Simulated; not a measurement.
**Forms of Ga2As: one energy to predict**

Method: DFT PBE, scalar-relativistic, plane waves, PAW. All cells share a 420 eV cutoff and Γ-centred k meshes spaced at most about 0.3 Å⁻¹ (about 0.25 or finer for metals, 2π included). No spin polarisation.

These are static total energies at zero pressure. Rows are sorted by volume; energies count from the lowest form computed. Coordination counts As atoms around Ga (those within 1.25 times the shortest such distance or 1.15 times the sum of covalent radii; a plus sign parts nearer from farther groups; the shortest distance is added where it is long for a bond; a slash parts the counts of unlike sites). The table shows 6 of 8 forms computed.

```csv
row,form,source,atoms,coordination,V (Å³/atom),gap on mesh (eV),ΔE (meV/atom)
1,P6/mmm,invented,3,Ga 6 from 3.2 Å,19.7,0,190
2,"cubic Laves (C15) type, Fd-3m",invented,6,Ga 6 from 3.2 Å,19.8,0,325
3,C2/m,invented,6,Ga 1+1/4,20.5,0,0
4,P-6m2,invented,3,Ga 3/6 from 3.2 Å,22.3,0,?
5,I4/mmm,invented,3,Ga 4,22.7,0,99
6,"anti-fluorite type, Fm-3m",invented,3,Ga 4,23.2,0,115
```

The cell of row 4:

```
Ga As
1.0
     4.37283    0.00000    0.00000
    -2.18641    3.78698    0.00000
     0.00000    0.00000    4.03272
Ga As
2 1
Cartesian
  2.1864 1.2623 0.0000
  0.0000 2.5247 2.0164
  0.0000 0.0000 2.0164
```

**Question.** Estimate the missing energy, and say where the row ranks.

**Answer.** 180 meV/atom, which puts it above row 6 and below row 1. Counting As atoms around Ga, row 4 has Ga 3/6 from 3.2 Å and the lowest form (row 3) has Ga 1+1/4. Shaken at random and relaxed again, this cell falls into a cell with space group Aem2 (No. 39), 172 meV/atom lower, so it is a saddle point or a shallow minimum.

An observed structure of this formula, if there is one, may be missing.

The k mesh leaves some 4 meV/atom of noise in the energy of each metallic cell. In I4/mmm, Fm-3m, P-6m2, P6/mmm an odd number of electrons in the primitive cell allows no gap without spin; a larger cell or a magnetic state could open one. Cells without such a test can be saddle points. Some types were kept out of the candidates beforehand, so the set may lack a known form.
